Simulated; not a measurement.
The calculation used DFT PBE, scalar-relativistic, plane waves, PAW. All cells share a 420 eV cutoff and Γ-centred k meshes spaced at most about 0.3 Å⁻¹ (about 0.25 or finer for metals, 2π included). Collinear spin in cells that started with moments and kept them past the coarse steps, no spin elsewhere.

All energies are static (0 K, no zero-point motion). All come from trial cells, and lower structures may exist.

Question: Order these relaxed structures of Ti₃Ge₂ by energy, lowest first, with the energy over the lowest of them.
A.

Space group Pm-3m (No. 221). a = 4.669 Å, b = 4.669 Å, c = 4.669 Å, α = 90.00°, β = 90.00°, γ = 90.00°
```json
{"atom": "Ti", "site": "3d", "symmetry": "4/mm.m", "x": "0.5000", "y": "0.0000", "z": "0.0000"}
{"atom": "Ge", "site": "1a", "symmetry": "m-3m", "x": "0.0000", "y": "0.0000", "z": "0.0000"}
{"atom": "Ge", "site": "1b", "symmetry": "m-3m", "x": "0.5000", "y": "0.5000", "z": "0.5000"}
```

B.

Space group R-3m:H (No. 166). a = 4.629 Å, b = 4.629 Å, c = 13.366 Å, α = 90.00°, β = 90.00°, γ = 120.00°
| atom | site | symmetry | x | y | z |
| --- | --- | --- | --- | --- | --- |
| Ti | 3a | -3m | 0.0000 | 0.0000 | 0.0000 |
| Ti | 6c | 3m | 0.6667 | 0.3333 | 0.7287 |
| Ge | 6c | 3m | 0.0000 | 0.0000 | 0.7956 |

C.

Space group P-3m1 (No. 164). a = 4.445 Å, b = 4.445 Å, c = 5.271 Å, α = 90.00°, β = 90.00°, γ = 120.00°
```csv
atom,site,symmetry,x,y,z
Ti,1a,-3m.,0.0000,0.0000,0.0000
Ti,2d,3m.,0.3333,0.6667,0.2739
Ge,2d,3m.,0.3333,0.6667,0.7677
```

D.

Space group Pn-3m:1 (No. 224). a = 5.970 Å, b = 5.970 Å, c = 5.970 Å, α = 90.00°, β = 90.00°, γ = 90.00°
| atom | site | symmetry | x | y | z |
| --- | --- | --- | --- | --- | --- |
| Ti | 6d | -42.m | 0.0000 | 0.5000 | 0.5000 |
| Ge | 4b | .-3m | 0.2500 | 0.2500 | 0.2500 |

Answer: C (0 meV/atom), B (199 meV/atom), D (345 meV/atom), A (670 meV/atom). Forms: C P-3m1; B Ti and Ge ordered on bcc sites, R-3m; D Pn-3m; A Pm-3m. Counting Ge atoms around Ti (those within 1.25 times the shortest such distance or 1.15 times the sum of covalent radii, 1.27 where that leaves under three; a plus sign parts nearer from farther groups; a slash parts the counts of unlike sites): C has Ti 5/6; B has Ti 1+3/2+6; D has Ti 4; A has Ti 2+4.

Cells relaxed within their symmetry can be saddle points. Some candidate types were left out of the draw beforehand, so a known form may be missing.

Time and hardware: 4 of the runs behind this (PBE cell relaxation; inputs of 5 to 10 atoms) took 54 s to 14 min of wall time each, on one thread of AMD EPYC (Zen 3). Launch command: `dft run input.yaml --threads 1 --pin off --max-ram 2560MiB --backend cpu --events-out ev --progress --plain --runs-dir out`. The hosts were shared, so the times are rough. The program was a development build.
